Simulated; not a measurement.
**Ge started on a Li site and a Li vacancy, 4.91 Å apart on the ideal sites in rocksalt LiF, 63 atoms, charge +1**

All numbers come from an electronic-structure code (PAW, plane waves, no spin–orbit coupling) at the single k point (¼, ¼, ¼) without its symmetry partners. The atoms were relaxed with PBEsol in a fixed cell; other functionals are single points on those atoms unless said otherwise. The valence top and gap of the host come from its small cell on a dense mesh, with the band extrema sought between the mesh points, lined up by the mean potential, PBEsol gap 9.05 eV, r²SCAN gap 10.20 eV. The charge correction uses an assumed dielectric constant of 9.0.

Relaxed structure:

```
F Li Ge
1.0
     8.01519    0.00000    0.00000
     0.00000    8.01519    0.00000
     0.00000    0.00000    8.01519
F Li Ge
32 30 1
Cartesian
  2.0202 7.9042 8.0151
  2.0211 8.0007 4.0063
  2.0294 4.1138 8.0141
  2.0299 4.0366 4.0074
  6.0011 8.0005 8.0150
  5.9969 8.0090 4.0069
  5.9971 4.0313 8.0141
  5.9901 4.0204 4.0075
  7.9064 2.0191 8.0148
  8.0031 2.0187 4.0066
  8.0024 5.9984 8.0147
  8.0113 5.9953 4.0072
  4.1160 2.0276 8.0144
  4.0393 2.0280 4.0071
  4.0327 5.9956 8.0141
  4.0227 5.9881 4.0073
  0.0064 0.0043 2.0114
  0.0068 0.0049 6.0028
  0.0078 4.0032 2.0205
  0.0090 4.0042 5.9939
  4.0055 0.0063 2.0194
  4.0064 0.0072 5.9947
  4.0118 4.0095 2.0237
  4.0122 4.0102 5.9896
  2.0295 2.0275 2.1369
  2.0299 2.0277 5.8770
  2.0269 5.9884 2.0418
  2.0274 5.9898 5.9721
  5.9910 2.0253 2.0418
  5.9923 2.0255 5.9724
  5.9973 5.9950 2.0287
  5.9979 5.9958 5.9853
  0.0711 0.0689 8.0150
  0.0128 0.0101 4.0074
  0.0546 3.9525 8.0142
  0.0170 3.9921 4.0071
  3.9532 0.0540 8.0145
  3.9943 0.0153 4.0069
  3.9642 3.9628 8.0140
  1.8717 1.8695 4.0069
  1.9778 6.0214 8.0135
  1.8839 6.1293 4.0070
  6.0237 1.9763 8.0140
  6.1324 1.8816 4.0069
  6.0416 6.0402 8.0148
  6.1269 6.1245 4.0071
  1.9822 0.0645 1.9126
  1.9822 0.0659 6.1021
  1.8971 3.9252 1.8278
  1.8977 3.9262 6.1848
  6.0379 0.0227 1.9596
  6.0385 0.0229 6.0542
  6.1344 3.9889 1.8725
  6.1349 3.9899 6.1412
  0.0672 1.9797 1.9118
  0.0676 1.9803 6.1024
  0.0241 6.0363 1.9599
  0.0242 6.0366 6.0537
  3.9281 1.8954 1.8281
  3.9287 1.8959 6.1854
  3.9914 6.1324 1.8717
  3.9918 6.1328 6.1416
  3.9986 3.9967 4.0066
```

Chemical potentials μ are those of reference phases of the elements at zero temperature by the same functional (the usual solids, diamond for C, grey Sn, and the molecules H2, N2, O2, F2, Cl2, Br2 and S8).

```tsv
functional	E(defect) − E(host) − Σ nμ + q·E_VBM (eV)	monopole (eV)	alignment (eV)	formation energy at E_F = VBM (eV)	moment (μB)	wall time, shared host
PBEsol	4.38	0.28	0.20	4.86	1.0	4.9 s on NVIDIA GB300 (relaxation)
```

(1) Estimate the formation energy and moment that r²SCAN gives on these atoms.

(2) How does the monopole term follow by hand for this cubic cell?

r²SCAN one-electron levels near the gap (the ten most localised at most), from the host's valence top, not corrected for the charge's images:

| level (eV) | spin | filling | atoms sharing it | element of the atom with most weight |
| --- | --- | --- | --- | --- |
| 0.24 | down | 1.00 | 9.4 | F |
| 0.34 | up | 1.00 | 5.5 | F |
| 0.34 | down | 1.00 | 5.6 | F |
| 3.68 | up | 1.00 | 5.1 | Ge |
| 4.71 | down | 0.00 | 5.0 | Ge |
| 9.43 | up | 0.00 | 6.5 | Ge |
| 9.48 | up | 0.00 | 5.9 | Ge |
| 9.55 | up | 0.00 | 6.1 | Ge |
| 10.05 | down | 0.00 | 9.4 | Ge |
| 10.14 | down | 0.00 | 7.6 | Ge |

All elements are taken at their own reference at once; growth conditions shift these energies, within the limits that competing phases set.

One k point and a cell of this size can leave errors of several tenths of an eV in such numbers.

Answers

(1) 5.27 eV at E_F = VBM (4.79 eV before the monopole term 0.28 eV and the alignment 0.20 eV), moment 1.0 μB.

(2) q²·α·e²/(4πε₀)/(2εL) with the Madelung constant α = 2.837 and e²/4πε₀ = 14.40 eV·Å: 1 × 2.837 × 14.40 / (2 × 9.0 × 8.015) = 0.28 eV.
